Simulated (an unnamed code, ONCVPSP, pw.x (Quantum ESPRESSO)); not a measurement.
## Equation-of-state test of one ONCV potential (tungsten)

```
Element                 : tungsten (W)
Generator               : ONCVPSP 4.0.1.1 (patched build)
Type                    : optimised norm-conserving Vanderbilt (ONCV)
Functional              : PBE
Relativity              : scalar-relativistic
Frozen core             : [Kr] 4d10 4f14
Valence charge          : 14
Reference configuration : 5s2 5p6 5d4 6s2
Partial waves           : 5s+6s: rc 1.65 bohr, ncon 4, nbas 7, qcut 7.2 1/bohr, 2 projectors; 5p: rc 2.10 bohr, ncon 4, nbas 9, qcut 6.7 1/bohr, 2 projectors, debl 3.3 Ha; 5d: rc 2.65 bohr, ncon 3, nbas 8, qcut 5.5 1/bohr, 2 projectors, debl 3.8 Ha
Local potential         : polynomial inside 1.35 bohr (lpopt 5, dvloc0 2 Ha)
Core correction         : none
```

Atomic tests: cutoffs needed: 20 Ha and 23 Ha (the cutoffs (Ha) at which the residual kinetic energy of the hardest occupied pseudo-wave falls to 1 and 0.1 mHa per electron); ghost test: no bound ghost flagged; GHOST(+) flagged for s at 256.2 eV; largest excitation error: -7.0 meV (all-electron minus pseudo) for 5s2 5p6 5d3 6s0, out of 4 test configurations.

Crystal test: bcc W in pw.x 7.5, no spin, 14³ k-points, Fermi–Dirac smearing 0.01 Ry, cutoffs 55/220 Ry. The lattice is a test structure that the element need not adopt, and mesh and smearing are coarse.

pw.x input:

```
&control
  calculation='scf', prefix='x', pseudo_dir='./', outdir='./tmp', tstress=.true., disk_io='none'
/
&system
  ibrav=0, nat=1, ntyp=1, ecutwfc=55, ecutrho=220, nbnd=15,
  occupations='smearing', smearing='fd', degauss=0.01
/
&electrons
  conv_thr=1e-09, mixing_beta=0.4, electron_maxstep=70
/
ATOMIC_SPECIES
W 1.0 W.UPF
CELL_PARAMETERS angstrom
  -1.59168867 1.59168867 1.59168867
  1.59168867 -1.59168867 1.59168867
  1.59168867 1.59168867 -1.59168867
ATOMIC_POSITIONS crystal
W 0.0000 0.0000 0.0000
K_POINTS automatic
14 14 14 0 0 0
```

```bash
pw.x < W.scf.in > W.scf.out
```

Task: How does the run end?

Result: It converges; the pressure is -2.03 GPa against 0.30 GPa from all-electron LAPW.  The log shows:

```
     charge density cutoff     =     220.0000  Ry
     scf convergence threshold =      1.0E-09
     Exchange-correlation= PBE
     number of k points=   104  Fermi-Dirac smearing, width (Ry)=  0.0100
     iteration #  1     ecut=    55.00 Ry     beta= 0.40
     total energy              =    -136.89186516 Ry
     estimated scf accuracy    <       0.03675927 Ry
     iteration #  2     ecut=    55.00 Ry     beta= 0.40
     total energy              =    -136.89194018 Ry
     estimated scf accuracy    <       0.00656290 Ry
     iteration #  3     ecut=    55.00 Ry     beta= 0.40
     total energy              =    -136.89270540 Ry
     estimated scf accuracy    <       0.00037646 Ry
     iteration #  4     ecut=    55.00 Ry     beta= 0.40
     total energy              =    -136.89272326 Ry
     estimated scf accuracy    <       0.00000544 Ry
     iteration #  5     ecut=    55.00 Ry     beta= 0.40
     total energy              =    -136.89272475 Ry
     estimated scf accuracy    <       0.00000029 Ry
     iteration #  6     ecut=    55.00 Ry     beta= 0.40
     total energy              =    -136.89272477 Ry
     estimated scf accuracy    <          3.1E-09 Ry
     iteration #  7     ecut=    55.00 Ry     beta= 0.40
     total energy              =    -136.89272477 Ry
     estimated scf accuracy    <          2.6E-09 Ry
     iteration #  8     ecut=    55.00 Ry     beta= 0.40
     the Fermi energy is    22.0905 ev
!    total energy              =    -136.89272477 Ry
     estimated scf accuracy    <          2.5E-11 Ry
     smearing contrib. (-TS)   =      -0.00242911 Ry
     The total energy is F=E-TS. E is the sum of the following terms:
     one-electron contribution =     -19.50784247 Ry
     hartree contribution      =      16.44125136 Ry
     xc contribution           =     -15.25256340 Ry
     ewald contribution        =    -118.57114115 Ry
     convergence has been achieved in   8 iterations
          total   stress  (Ry/bohr**3)                   (kbar)     P=      -20.31
     Message from routine punch:
     Nothing written, as per user request (disk_io='none')
```

Time and hardware: one of the runs behind this, made with ONCVPSP, took 7.6 s of wall time on one thread of Arm Neoverse N1. The command was `oncvpsp.x < W.dat > W.out`. The machine was shared with other jobs.
